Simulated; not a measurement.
**BaZr$_{2}$O$_{5}$ (I4_1/amd) at 2 levels of theory**

One geometry, relaxed with PBE; plane waves with PAW potentials, scalar-relativistic. No spin polarisation. Gaps are the least over mesh and band path; pressure is positive in compression.

```
CELL_PARAMETERS angstrom
-2.07978 2.07978 13.56358
2.07978 -2.07978 13.56358
2.07978 2.07978 -13.56358
ATOMIC_POSITIONS crystal
Ba 0.25000 0.75000 0.50000
Ba 0.50000 0.50000 0.00000
Zr 0.92202 0.92202 0.00000
Zr 0.07798 0.07798 0.00000
Zr 0.82798 0.32798 0.50000
Zr 0.67202 0.17202 0.50000
O 0.00000 0.00000 0.00000
O 0.06726 0.56726 0.50000
O 0.43274 0.93274 0.50000
O 0.90920 0.40920 0.50000
O 0.59080 0.09080 0.50000
O 0.75000 0.25000 0.50000
O 0.68274 0.68274 0.00000
O 0.31726 0.31726 0.00000
O 0.84080 0.84080 0.00000
O 0.15920 0.15920 0.00000
```

| level | cutoff (eV) | k mesh | gap (eV) | pressure (GPa) |
| --- | --- | --- | --- | --- |
| PBE | 420 | 8×8×8 | 3.13 | 0.0 |

Question: What comes out on the same cell with PBEsol?

Answer:
```tsv
level	cutoff (eV)	k mesh	gap (eV)	pressure (GPa)
PBEsol	420	8×8×8	3.05	-5.1
```

Spin-orbit coupling matters for the bands of heavy elements and is left out.

The structure comes from a proposed guess; another structure or a mixture of phases may lie lower.

Wall times with 16 atoms in the input, where recorded: PBE cell relaxation (2 runs), 3 to 6.7 min each; PBE single point, 9.7 min; PBEsol single point, 9.8 min. They ran on one thread of Arm Neoverse V2. Each time covers all that its run computed. The hosts were shared, and the program was a development build.
